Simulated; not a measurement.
Computed with DFT PBE, scalar-relativistic, plane waves, PAW. Several structures of Sb₃As were relaxed, and the powder pattern of one of them was computed from 10° to 70° in 2θ (λ = 1.5406 Å; lines under 1 % are left out).

Cu Kα1 powder pattern (kinematic, no thermal factors).
```csv
2θ (°),relative intensity
25.52,38
27.95,4
34.10,1
34.31,100
43.07,1
44.98,31
46.03,9
52.43,5
53.36,9
57.63,2
57.77,22
64.86,2
66.32,18
```

**Question.** Which structure gives it?
A.

```
Sb As
1.0
     6.30481    0.00000    0.00000
    -3.15241    5.46013    0.00000
     0.00000    0.00000    3.06577
Sb As
3 1
Direct
  0.50000 0.00000 0.50000
  0.00000 0.50000 0.50000
  0.50000 0.50000 0.50000
  0.00000 0.00000 0.00000
```

B.

```
Sb As
1.0
     4.66997    0.00000    0.00000
     0.00000    4.66997    0.00000
     0.00000    0.00000    4.66997
Sb As
3 1
Direct
  0.00000 0.50000 0.50000
  0.50000 0.00000 0.50000
  0.50000 0.50000 0.00000
  0.00000 0.00000 0.00000
```

C.

```
Sb As
1.0
     4.02735    0.00000    0.00000
    -2.01368    3.48779    0.00000
     0.00000    0.00000    7.88087
Sb As
3 1
Direct
  0.33333 0.66667 0.73582
  0.00000 0.00000 0.00000
  0.33333 0.66667 0.26418
  0.00000 0.00000 0.50000
```

**Answer.** C. Its strongest line, at 2θ = 34.31°, has d = λ/(2 sin θ) = 2.612 Å and is the (1 0 2) reflection of the conventional P-6m2 cell with a = 4.027 Å, c = 7.881 Å. The others have their strongest lines at 32.8° (A); 33.2° (B).

The cells needn't be stable.
